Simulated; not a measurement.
An ordered 8-atom cell of InGa₃N₄ on the zincblende lattice, 8 atoms and 72 valence electrons in a cell of about 99 Å³, was run 8 times, each time on 4 threads of Arm Neoverse V1, with other jobs on the host.

```
                   run  k mesh  irreducible k  cutoff (eV)  plane waves  bands  SCF iterations  wall time  peak host memory (GiB)
       relaxation, PBE   8×8×4             45          420         2015     44              68       43 s                    0.49
    relaxation, r2SCAN   8×8×4             45          500         2509     44              31       57 s                    0.68
            bands, PBE   8×8×4             45          420         1967     42               7       10 s                    0.52
  single point, r2SCAN   8×8×4             45          500         2509     42               8       13 s                    0.63
   single point, HSE06   4×4×2             12          420         1967     42              19       54 s                     1.4
 single point, PBE+SOC   8×8×4             45          420         1967     84              10       44 s                     1.4
field response, r2SCAN   6×6×2             32          500         2509     44              16    2.4 min                     1.8
    single point, PBE0   4×4×2             12          420         1967     42              18       54 s                     1.4
```

The slowest run (field response, r2SCAN) took about 14 times as long as the quickest (bands, PBE).

Only the levels marked +SOC include spin-orbit coupling.
